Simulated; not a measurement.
A relaxation computed with an electronic-structure code, from input to last step.

```yaml
crystal:
  lattice:
    - [3.8269693732, 0.0, 0.0]
    - [-1.9134846867, 3.3142526967, 0.0]
    - [0.0, 0.0, 6.0036416033]
  atoms:
    - { symbol: Li, position: [0.0, 0.0, 0.0] }
    - { symbol: Cu, position: [0.3333333333, 0.6666666667, 0.2599] }
    - { symbol: Cu, position: [0.6666666667, 0.3333333333, 0.7401] }
    - { symbol: P, position: [0.3333333333, 0.6666666667, 0.6444] }
    - { symbol: P, position: [0.6666666667, 0.3333333333, 0.3556] }
basis:
  ecutwfc: 420
kpoints:
  mp_grid: { grid: [6, 6, 4] }
hamiltonian:
  xc: pbe
scf:
  occupations: { method: gaussian, width: 0.1 }
  lower_state_search: "off"
output:
  forces: true
  stress: true
  eigenvalues: true
relax:
  adjacent_minimum: "off"
  f_tol: 0.04
  max_steps: 70
  cell: { stress_tol: 0.4 }
```

```bash
dft run input.yaml --threads 1 --pin off --max-ram 2560MiB --backend cpu --events-out ev --progress --plain --runs-dir out
```

The calculation used DFT PBE, scalar-relativistic, plane waves, PAW.

Of 6 frames 5 are shown, positions in Å and forces in eV/Å; the SCF threshold varies from step to step. Steps run on the plane waves of an earlier cell, with a Pulay correction in the pressure. The basis is chosen afresh for the last frame, the zero of the energies, and at times for earlier ones too; energy and pressure can step there, also at an unchanged geometry. Where two frames share a geometry here, they differ by under 2 meV/atom and 0.3 GPa.

```xyz
5
Lattice="3.8270 0.0000 0.0000 -1.9135 3.3143 0.0000 0.0000 0.0000 6.0036" Properties=species:S:1:pos:R:3:forces:R:3 pbc="T T T" step=1 free_energy_over_end_meV_per_atom=261.21 pressure_GPa=3.22
Li    0.0000    0.0000    0.0000    0.0000    0.0000    0.0000
Cu    0.0000    2.2095    1.5603    0.0000    0.0000    0.0290
Cu    1.9135    1.1048    4.4433    0.0000    0.0000   -0.0290
P     0.0000    2.2095    3.8687    0.0000    0.0000    1.8993
P     1.9135    1.1048    2.1349    0.0000    0.0000   -1.8993
5
Lattice="3.9121 0.0000 0.0000 -1.9560 3.3879 0.0000 0.0000 0.0000 5.7121" Properties=species:S:1:pos:R:3:forces:R:3 pbc="T T T" step=2 free_energy_over_end_meV_per_atom=144.93 pressure_GPa=0.68
Li    0.0000    0.0000    0.0000    0.0000    0.0000    0.0000
Cu    0.0000    2.2586    1.4820    0.0000    0.0000    0.1866
Cu    1.9560    1.1293    4.2301    0.0000    0.0000   -0.1866
P     0.0000    2.2586    3.8304    0.0000    0.0000    1.5898
P     1.9560    1.1293    1.8817    0.0000    0.0000   -1.5898
5
Lattice="3.9644 0.0000 0.0000 -1.9822 3.4333 0.0000 0.0000 0.0000 5.4984" Properties=species:S:1:pos:R:3:forces:R:3 pbc="T T T" step=3 free_energy_over_end_meV_per_atom=40.04 pressure_GPa=-0.43
Li    0.0000    0.0000    0.0000    0.0000    0.0000    0.0000
Cu    0.0000    2.2888    1.4775    0.0000    0.0000    0.1031
Cu    1.9822    1.1444    4.0209    0.0000    0.0000   -0.1031
P     0.0000    2.2888    3.8693    0.0000    0.0000    0.9573
P     1.9822    1.1444    1.6291    0.0000    0.0000   -0.9573
5
Lattice="3.9736 0.0000 0.0000 -1.9868 3.4412 0.0000 0.0000 0.0000 5.3428" Properties=species:S:1:pos:R:3:forces:R:3 pbc="T T T" step=4 free_energy_over_end_meV_per_atom=0.66 pressure_GPa=0.07
Li    0.0000    0.0000    0.0000    0.0000    0.0000    0.0000
Cu    0.0000    2.2941    1.4836    0.0000    0.0000    0.0770
Cu    1.9868    1.1471    3.8591    0.0000    0.0000   -0.0770
P     0.0000    2.2941    3.9341    0.0000    0.0000    0.0520
P     1.9868    1.1471    1.4087    0.0000    0.0000   -0.0520
5
Lattice="3.9882 0.0000 0.0000 -1.9941 3.4538 0.0000 0.0000 0.0000 5.2847" Properties=species:S:1:pos:R:3:forces:R:3 pbc="T T T" step=6 free_energy_over_end_meV_per_atom=0.00 pressure_GPa=0.09
Li    0.0000    0.0000    0.0000    0.0000    0.0000    0.0000
Cu    0.0000    2.3026    1.4791    0.0000    0.0000    0.0226
Cu    1.9941    1.1513    3.8056    0.0000    0.0000   -0.0226
P     0.0000    2.3026    3.9088    0.0000    0.0000    0.0207
P     1.9941    1.1513    1.3760    0.0000    0.0000   -0.0207
```

The start puts this composition into another compound's structure type, which needn't suit it. At the end the space group is P-3m1 (tolerance 0.05 Å).

It took 26 s on 1 thread of Intel(R) Xeon(R) Platinum 8259CL CPU @ 2.50GHz (Skylake/Cascade Lake) (shared host), peak memory 0.46 GiB.

The k mesh is coarse.